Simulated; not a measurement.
## AlB2-type GdB₂

Level of theory: DFT, PBE, scalar-relativistic, collinear spin; plane waves to 420 eV with PAW datasets, 12×12×10 k-mesh, Gaussian smearing of 0.05 eV. The datasets are the program's generated set soft_2.

```
CELL_PARAMETERS angstrom
3.29452 0.00000 0.00000
-1.64726 2.85313 0.00000
0.00000 0.00000 3.95088
ATOMIC_POSITIONS crystal
Gd 0.00000 0.00000 0.00000
B 0.33333 0.66667 0.50000
B 0.66667 0.33333 0.50000
```

The compound is reported in the structure type of the start.

The geometry is fixed. Moments are started on Gd in several ways. q is the propagation vector of an order in a doubled cell, in units of this cell's reciprocal vectors; doubled cells take an equivalent mesh or are counted from a ferromagnetic run in the same cell, unless said otherwise. Energies count from the first row, the state in which the cell was relaxed.

The starts:
- ferromagnetic
- no spin polarisation
- antiparallel, q = (0, 0, 1/2)
- antiparallel, q = (0, 1/2, 0)
- antiparallel, q = (0, 1/2, 1/2)

Problem. Which start ends lowest?

Solution. Lowest: ferromagnetic, though «antiparallel, q = (0, 1/2, 0)» lies within 0.6 meV/atom, too near to part.

```
                          start  largest typed moment (μB)  ΔE (meV/atom)  gap on the mesh (eV)  P (GPa)  final spin moments (μB)
                  ferromagnetic                       7.00            0.0                 metal      0.0                  Gd 6.98
           no spin polarisation                       0.00         2452.2                 metal     -8.9                     none
  antiparallel, q = (0, 0, 1/2)                       7.00            3.6                 metal      0.4           Gd 6.93, -6.93
  antiparallel, q = (0, 1/2, 0)                       7.00            0.6                 metal      0.0           Gd 6.93, -6.93
antiparallel, q = (0, 1/2, 1/2)                       7.00            2.4                 metal      0.1           Gd 6.92, -6.92
```

The row without spin polarisation prices the pairing of the open shell's electrons, not a magnetic ordering energy.

Only orders that fit these small cells were tried, so the real crystal's order may be another.

Without a U the 4f levels of Gd lie too near the Fermi level, so their share of the states there, and what hangs on it, is overstated. Scalar-relativistic only: spin–orbit splittings of the heavy atoms' levels are missing. Site moments are of spin, integrated over atomic spheres.

Cost: 7 of the runs behind this (inputs of 3 to 6 atoms) took 3.7 to 55 s of wall time each (median 30 s), on 2 threads of Intel Xeon Platinum 8259CL (Skylake/Cascade Lake). Among them: PBE single point (5 runs, 3 to 6 atoms), 3.7 to 46 s each; PBE cell relaxation (3 atoms), 55 s. Launch command: `dft run input.yaml --threads 2 --pin off --max-ram 3072MiB --backend cpu --events-out ev --progress --plain --runs-dir out`. Each time covers all that its run computed. The hosts were shared, so the times are rough. The program was a development build.
